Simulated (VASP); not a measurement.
# ScAlN2 in VASP: how settings move the PBEsol single point

Aim: see what changed inputs do to the PBEsol single point of ScAlN2, ordered on the wurtzite lattice with 4 atoms a cell. This is a trial cell built on a prototype, not taken from a measured structure, and it needn't be the compound's ground state.

The runs shown are made with VASP 6.6.1. PAW datasets, plane waves. The calculation is spin-unpolarised, and the structure need not be a phase that has been made.

### 1 Starting point

The cell comes from an earlier relaxation with r2SCAN in another program.

The symmetry is P3m1 (No. 156, trigonal); conventional cell a = 3.322 Å, c = 5.167 Å, 12.35 Å³ an atom. Near Al stand 4 N at 1.88–1.98 Å; near Sc stand 4 N at 2.02–2.16 Å; near N stand 1 Al at 1.88 Å and 3 Sc at 2.02 Å; near N stand 3 Al at 1.98 Å and 1 Sc at 2.16 Å.

As a file:

```
CELL_PARAMETERS angstrom
3.32230 0.00000 0.00000
-1.66115 2.87719 0.00000
0.00000 0.00000 5.16664
ATOMIC_POSITIONS crystal
Al 0.33333 0.66667 0.99899
Sc 0.66667 0.33333 0.48570
N 0.33333 0.66667 0.36206
N 0.66667 0.33333 0.90325
```

### 2 Baseline

Contents of INCAR:

```
ENCUT = 520.000000
SIGMA = 0.010000
EDIFF = 1.00e-07
GGA = PS
PREC = Accurate
IBRION = -1
ISIF = 2
ISMEAR = 0
NBANDS = 20
NELM = 120
NSW = 0
LASPH = .TRUE.
LCHARG = .TRUE.
LELF = .TRUE.
LWAVE = .FALSE.
LREAL = .FALSE.
```

Contents of KPOINTS:

```
KPOINTS created by Atomic Simulation Environment
0
Gamma
12 12 6
0 0 0
```

Contents of POSCAR:

```
Al Sc N
 1.0000000000000000
     3.3222976033129403    0.0000000000287195    0.0000000000000000
    -1.6611488016813416    2.8771941233868019    0.0000000000000000
     0.0000000000000000    0.0000000000000000    5.1666431348404078
 Al  Sc  N
   1   1   2
Cartesian
 -0.0000000000165811  1.9181294156007747 -0.0051965539837872
  1.6611488016481792  0.9590647078147471  2.5094370649767992
 -0.0000000000165811  1.9181294156007747  1.8706353805453531
  1.6611488016481792  0.9590647078147471  4.6667495944323489
```

A file KPOINTS_OPT adds named points for the levels; it doesn't enter the self-consistent loop.

Potentials: the recommended PBE PAW datasets, 24 valence electrons.

Launch:

```
> mpirun -np 1 vasp_std
```

### 3 Try 1

Contents of INCAR:

```
ENCUT = 520.000000
SIGMA = 0.010000
EDIFF = 1.00e-07
GGA = PS
PREC = Accurate
IBRION = -1
ISIF = 2
ISMEAR = 0
NBANDS = 20
NSW = 0
LASPH = .TRUE.
LCHARG = .FALSE.
LWAVE = .FALSE.
LREAL = .FALSE.
NELECT = 24.5
LDAU = .TRUE.
LDAUTYPE = 2
LDAUL = -1 2 -1
LDAUU = 0 1.0 0
LDAUJ = 0 0 0
LMAXMIX = 4
NELM = 80
```

KPOINTS is that of step 2.

POSCAR is that of step 2.

### 4 Try 2

Contents of INCAR:

```
ENCUT = 520.000000
SIGMA = 0.010000
EDIFF = 1.00e-07
GGA = PS
PREC = Accurate
IBRION = -1
ISIF = 2
ISMEAR = 0
NBANDS = 20
NSW = 0
LASPH = .TRUE.
LCHARG = .FALSE.
LWAVE = .FALSE.
LREAL = .FALSE.
ISYM = 3
ADDGRID = .TRUE.
NELM = 53
```

KPOINTS is that of step 2.

POSCAR is that of step 2.

**Question.** What will these runs give? Wanted: for each run, changed; ending; energy change; pressure; electronic steps; usable.

The runs gave:

| run | changed | ending | energy change (meV/atom) | pressure (GPa) | gap on the mesh (eV; negative: overlap) | electronic steps | time | usable |
| --- | --- | --- | --- | --- | --- | --- | --- | --- |
| ref. | – | converged | 0 | -0.9 | 3.14 | 14 | 2.1 min | yes |
| 1 | NELECT = 24.5, LDAU = .TRUE., LDAUTYPE = 2, LDAUL = -1 2 -1, LDAUU = 0 1.0 0, LDAUJ = 0 0 0, LMAXMIX = 4, NELM = 80 | converged | – | 17.2 | – | 15 | 2.1 min | no |
| 2 | ISYM = 3, ADDGRID = .TRUE., NELM = 53 | crashed | – | – | – | 5 | 36 s | no |

**Reading.** Of 2 altered inputs, 1 gave no result, 1 ended normally on a faulty or unsound input.

Run times: 3 timed runs behind this (inputs of 4 atoms; 1 unconverged or failed) lasted 36 s to 2.1 min of wall time each, on one MPI rank of Intel Xeon Platinum 8488C. Among them: PBEsol single point, 2.1 min. The hosts were shared, so the times are rough.
